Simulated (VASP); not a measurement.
# Sn: parallel tempering

Sn, Fd-3m (no. 227), 8 atoms in the cell. PBE, parallel tempering; PAW potentials Sn (PBE set).

Ensemble: parallel tempering; Temperatures (K): 300, 330, 363, 399; Steps between swap attempts: 5.

## Input

01/INCAR:
```
GGA = PE
PREC = Normal
ENCUT = 200
EDIFF = 1e-05
NELMIN = 4
NELM = 60
ALGO = Fast
LREAL = Auto
LASPH = .TRUE.
ISMEAR = -1
SIGMA = 0.05
ISYM = 0
LWAVE = .FALSE.
LCHARG = .FALSE.
IBRION = 0
NSW = 400
POTIM = 4.0
ISIF = 2
RANDOM_SEED = 398492 0 0
MDALGO = 3
LANGEVIN_GAMMA = 20
IMAGES = 4
LTEMPER = .TRUE.
NTEMPER = 5
TEBEG = 300
TEEND = 300
```

02/INCAR:
```
GGA = PE
PREC = Normal
ENCUT = 200
EDIFF = 1e-05
NELMIN = 4
NELM = 60
ALGO = Fast
LREAL = Auto
LASPH = .TRUE.
ISMEAR = -1
SIGMA = 0.05
ISYM = 0
LWAVE = .FALSE.
LCHARG = .FALSE.
IBRION = 0
NSW = 400
POTIM = 4.0
ISIF = 2
RANDOM_SEED = 398493 0 0
MDALGO = 3
LANGEVIN_GAMMA = 20
IMAGES = 4
LTEMPER = .TRUE.
NTEMPER = 5
TEBEG = 330
TEEND = 330
```

03/INCAR:
```
GGA = PE
PREC = Normal
ENCUT = 200
EDIFF = 1e-05
NELMIN = 4
NELM = 60
ALGO = Fast
LREAL = Auto
LASPH = .TRUE.
ISMEAR = -1
SIGMA = 0.05
ISYM = 0
LWAVE = .FALSE.
LCHARG = .FALSE.
IBRION = 0
NSW = 400
POTIM = 4.0
ISIF = 2
RANDOM_SEED = 398494 0 0
MDALGO = 3
LANGEVIN_GAMMA = 20
IMAGES = 4
LTEMPER = .TRUE.
NTEMPER = 5
TEBEG = 363
TEEND = 363
```

04/INCAR:
```
GGA = PE
PREC = Normal
ENCUT = 200
EDIFF = 1e-05
NELMIN = 4
NELM = 60
ALGO = Fast
LREAL = Auto
LASPH = .TRUE.
ISMEAR = -1
SIGMA = 0.05
ISYM = 0
LWAVE = .FALSE.
LCHARG = .FALSE.
IBRION = 0
NSW = 400
POTIM = 4.0
ISIF = 2
RANDOM_SEED = 398495 0 0
MDALGO = 3
LANGEVIN_GAMMA = 20
IMAGES = 4
LTEMPER = .TRUE.
NTEMPER = 5
TEBEG = 399
TEEND = 399
```

INCAR:
```
GGA = PE
PREC = Normal
ENCUT = 200
EDIFF = 1E-5
NELMIN = 4
NELM = 60
ALGO = Fast
LREAL = Auto
LASPH = True
ISMEAR = -1
SIGMA = 0.05
ISYM = 0
LWAVE = False
LCHARG = False
IBRION = 0
NSW = 400
POTIM = 4.0
ISIF = 2
RANDOM_SEED = 398492 0 0
MDALGO = 3
LANGEVIN_GAMMA = 20
IMAGES = 4
LTEMPER = True
NTEMPER = 5
TEBEG = 300
TEEND = 300
```

KPOINTS:
```
k-points
0
Monkhorst-Pack
  2 2 2
```

01/POSCAR:
```
Sn
1.0
    6.4666856000      0.0000000000      0.0000000000
    0.0000000000      6.4666856000      0.0000000000
    0.0000000000      0.0000000000      6.4666856000
Sn
8
Direct
    0.2500000000      0.2500000000      0.2500000000
    0.5000000000      0.0000000000      0.5000000000
    0.2500000000      0.7500000000      0.7500000000
    0.5000000000      0.5000000000      0.0000000000
    0.7500000000      0.2500000000      0.7500000000
    0.0000000000      0.0000000000      0.0000000000
    0.7500000000      0.7500000000      0.2500000000
    0.0000000000      0.5000000000      0.5000000000
```

02/POSCAR:
```
Sn
1.0
    6.4666856000      0.0000000000      0.0000000000
    0.0000000000      6.4666856000      0.0000000000
    0.0000000000      0.0000000000      6.4666856000
Sn
8
Direct
    0.2500000000      0.2500000000      0.2500000000
    0.5000000000      0.0000000000      0.5000000000
    0.2500000000      0.7500000000      0.7500000000
    0.5000000000      0.5000000000      0.0000000000
    0.7500000000      0.2500000000      0.7500000000
    0.0000000000      0.0000000000      0.0000000000
    0.7500000000      0.7500000000      0.2500000000
    0.0000000000      0.5000000000      0.5000000000
```

03/POSCAR:
```
Sn
1.0
    6.4666856000      0.0000000000      0.0000000000
    0.0000000000      6.4666856000      0.0000000000
    0.0000000000      0.0000000000      6.4666856000
Sn
8
Direct
    0.2500000000      0.2500000000      0.2500000000
    0.5000000000      0.0000000000      0.5000000000
    0.2500000000      0.7500000000      0.7500000000
    0.5000000000      0.5000000000      0.0000000000
    0.7500000000      0.2500000000      0.7500000000
    0.0000000000      0.0000000000      0.0000000000
    0.7500000000      0.7500000000      0.2500000000
    0.0000000000      0.5000000000      0.5000000000
```

04/POSCAR:
```
Sn
1.0
    6.4666856000      0.0000000000      0.0000000000
    0.0000000000      6.4666856000      0.0000000000
    0.0000000000      0.0000000000      6.4666856000
Sn
8
Direct
    0.2500000000      0.2500000000      0.2500000000
    0.5000000000      0.0000000000      0.5000000000
    0.2500000000      0.7500000000      0.7500000000
    0.5000000000      0.5000000000      0.0000000000
    0.7500000000      0.2500000000      0.7500000000
    0.0000000000      0.0000000000      0.0000000000
    0.7500000000      0.7500000000      0.2500000000
    0.0000000000      0.5000000000      0.5000000000
```

Commands:
```
cat potpaw_PBE.64/Sn/POTCAR > POTCAR
mpirun -np 4 vasp_std > vasp.out
```

## Result

Mean potential energy by target temperature, over all images (they swap their temperatures):

| Target temperature (K) | Mean potential energy (eV/atom) |
|---|---|
| 300 | -3.6661 |
| 330 | -3.6607 |
| 363 | -3.6573 |
| 399 | -3.6585 |

01/OSZICAR:
```
N       E                     dE             d eps       ncg     rms          rms(c)
DAV:   1     0.697399767765E+02    0.69740E+02   -0.62181E+03   168   0.536E+02
DAV:   2    -0.239713397388E+02   -0.93711E+02   -0.88483E+02   209   0.111E+02
DAV:   3    -0.299580407593E+02   -0.59867E+01   -0.58422E+01   211   0.307E+01
DAV:   4    -0.300780632937E+02   -0.12002E+00   -0.11973E+00   217   0.429E+00
DAV:   5    -0.300799813111E+02   -0.19180E-02   -0.19175E-02   216   0.451E-01    0.695E+00
RMM:   6    -0.297467204666E+02    0.33326E+00   -0.10466E-01   168   0.168E+00    0.425E+00
RMM:   7    -0.295921084886E+02    0.15461E+00   -0.30500E-01   172   0.306E+00    0.249E-01
RMM:   8    -0.296017193614E+02   -0.96109E-02   -0.22398E-02   172   0.906E-01    0.747E-02
RMM:   9    -0.296031822696E+02   -0.14629E-02   -0.45521E-03   172   0.406E-01    0.454E-02
RMM:  10    -0.296033543345E+02   -0.17206E-03   -0.60367E-04   172   0.141E-01    0.943E-03
RMM:  11    -0.296033767888E+02   -0.22454E-04   -0.11806E-04   167   0.649E-02    0.362E-03
RMM:  12    -0.296033791648E+02   -0.23760E-05   -0.21500E-05   116   0.276E-02
[... left out ...]
    371 T=   348. E= -.28890343E+02 F= -.29250653E+02 E0= -.29249721E+02  EK= 0.36031E+00 SP= 0.00E+00 SK= 0.00E+00
    399 T=   540. E= -.28592375E+02 F= -.29151198E+02 E0= -.29149835E+02  EK= 0.55882E+00 SP= 0.00E+00 SK= 0.00E+00
[... last step whole ...]
       N       E                     dE             d eps       ncg     rms          rms(c)
DAV:   1    -0.291962173844E+02   -0.45020E-01   -0.17664E-02   208   0.112E+00    0.522E-02
RMM:   2    -0.291966075326E+02   -0.39015E-03   -0.46585E-03   168   0.297E-01    0.199E-02
RMM:   3    -0.291966573592E+02   -0.49827E-04   -0.52219E-04   175   0.110E-01    0.128E-02
RMM:   4    -0.291966623722E+02   -0.50130E-05   -0.84252E-05   168   0.440E-02
    400 T=   643. E= -.28531530E+02 F= -.29196662E+02 E0= -.29195658E+02  EK= 0.66513E+00 SP= 0.00E+00 SK= 0.00E+00
```

Limits: 1600 fs of 8 atoms are too short for converged averages.

VASP 6.6.1 took 1584 s on 4 cores (Intel Xeon Platinum 8488C (Sapphire Rapids)), a shared host.
